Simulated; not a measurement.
# CsH: a single-point run

Aim: a sound single-point run of CsH. The structure is shown as the input types it. The cell is built on a prototype (zincblende) and needn't be the phase found in nature.

Method: density functional or hybrid calculation with the settings of its input, plane waves (as first typed).

2 further runs of the same task are left out: 1 for a known fault of the program, 1 that didn't finish.

### Step 1. The structure to begin with

Symmetry: F-43m, No. 216, cubic system. The conventional cell has a = 6.990 Å, b = 6.990 Å, c = 6.990 Å, α = 90.00°, β = 90.00°, γ = 90.00°. Around Cs (site symmetry -43m) lie 4 H at 3.03 Å. Around H (site symmetry -43m) lie 4 Cs at 3.03 Å.

As a file:

```
Cs H
1.0
     0.00000    3.49517    3.49517
     3.49517    0.00000    3.49517
     3.49517    3.49517    0.00000
Cs H
1 1
Direct
  0.00000 0.00000 0.00000
  0.25000 0.25000 0.25000
```

### Step 2. The calculation

input.yaml reads:

```yaml
crystal:
  lattice:
    - [0.0, 3.4951746506, 3.4951746506]
    - [3.4951746506, 0.0, 3.4951746506]
    - [3.4951746506, 3.4951746506, 0.0]
  atoms:
    - { symbol: Cs, position: [0.0, 0.0, 0.0] }
    - { symbol: H, position: [0.25, 0.25, 0.25] }
kpoints:
  mp_grid: { grid: [4, 4, 4] }
hamiltonian:
  xc: pbe
scf:
  occupations: { method: fixed }
  n_extra_bands: 4
  mixing: { beta: 0.005 }
  max_iter: 63
output:
  forces: true
  stress: true
  eigenvalues: true
```

On the command line:

```bash
$ dft run input.yaml --threads 4 --pin off --max-ram 3686MiB --backend cpu --events-out ev --progress --plain --runs-dir out
```

**Question.** How will this run end, and is anything wrong with its input?

The run converged and reported no error. Convergence says nothing about whether the input makes sense.

Look at the input: scf.mixing.beta is 0.005. What could go wrong: mixing too weak. Here it converged all the same; such a setting changes the road, not the converged state.

To check: delete scf.mixing.beta (the default then holds).

Of two timed runs behind this (inputs of 2 atoms), the shorter needed 0.46 s of wall time and the longer 0.52 s, on 4 threads (processor not recorded). Among them: PBE single point, 0.46 s. The program was a development build.
